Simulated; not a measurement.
BaBCl3: from a guess to a relaxed structure

Theory: DFT PBE, scalar-relativistic, plane waves, PAW. Cutoff 420 eV, Gaussian smearing, Γ-centred meshes. Cell and atoms relax first on a coarse mesh and then on a finer one. In between, the cell is made exact in the group found at 0.06 Å. In metals the finer mesh still leaves noise of several meV/atom or more. The steps can't lower the symmetry of their start. No spin polarisation.

The cell of BaBCl3 is invented: random cell by space group and Wyckoff sites (P6/mmm, No. 191). Lengths were set from tabulated atomic sizes, so they are only a guess.

```cif
data_structure
_symmetry_space_group_name_H-M 'P 1'
_symmetry_Int_Tables_number 1
_cell_length_a 5.1783
_cell_length_b 5.1783
_cell_length_c 6.8395
_cell_angle_alpha 90.000
_cell_angle_beta 90.000
_cell_angle_gamma 120.000
_cell_volume 158.83
loop_
_atom_site_label
_atom_site_type_symbol
_atom_site_fract_x
_atom_site_fract_y
_atom_site_fract_z
_atom_site_occupancy
Ba1 Ba 0.00000 0.00000 0.50000 1
B1 B 0.00000 0.00000 0.00000 1
Cl1 Cl 0.50000 0.00000 0.50000 1
Cl2 Cl 0.00000 0.50000 0.50000 1
Cl3 Cl 0.50000 0.50000 0.50000 1
```

Formation energies are uncorrected and refer to the elements' standard structures at the same level (Cl₂ as a molecule).

Q: Which structure results?

A: The symmetry stays P6/mmm (No. 191). The volume per atom grows by 36.2 %, from 31.8 to 43.3 Å³. The shortest distance goes from 2.59 Å (Ba–Cl and Cl–Cl) to 3.14 Å (Ba–Cl and Cl–Cl). The ratio c/a of the conventional cell changes by a factor of 0.77. The energy falls by about 1.00 eV/atom (the start's value is from the coarse mesh). Conventional cell: a = 6.271 Å, c = 6.352 Å. Ba has 6 Cl at 3.14 Å and 2 B at 3.18 Å; B has 2 Ba at 3.18 Å; Cl is surrounded by 4 Cl at 3.14 Å and 2 Ba at 3.14 Å.

```
CELL_PARAMETERS angstrom
6.27118 0.00000 0.00000
-3.13559 5.43100 0.00000
0.00000 0.00000 6.35195
ATOMIC_POSITIONS crystal
Ba 0.00000 0.00000 0.50000
B 0.00000 0.00000 0.00000
Cl 0.50000 0.00000 0.50000
Cl 0.00000 0.50000 0.50000
Cl 0.50000 0.50000 0.50000
```

Q: How does it come out in energy, and is it a metal?

A: The energy over the elements is 0.00 eV/atom. The gap on the 6×6×6 mesh of the 5-atom cell is 0 eV (a metal).

The formation energy is too near zero to say whether this cell lies below the elements.

The last run used Gaussian smearing of 0.10 eV. The k mesh leaves some 4 meV/atom of noise in the energy of each metallic cell. The cell is a metal run without spin; a magnetic state may lie lower. Symmetry constrained the relaxation, so the result can be a saddle point. In all, the 3 runs took 58 s on 1 thread of Intel(R) Xeon(R) 6975P-C (Granite Rapids) (shared host). Another cell of BaBCl3 relaxed alike, in Pm-3m, lies 0.90 eV/atom lower, so this cell isn't the stable form at this level.
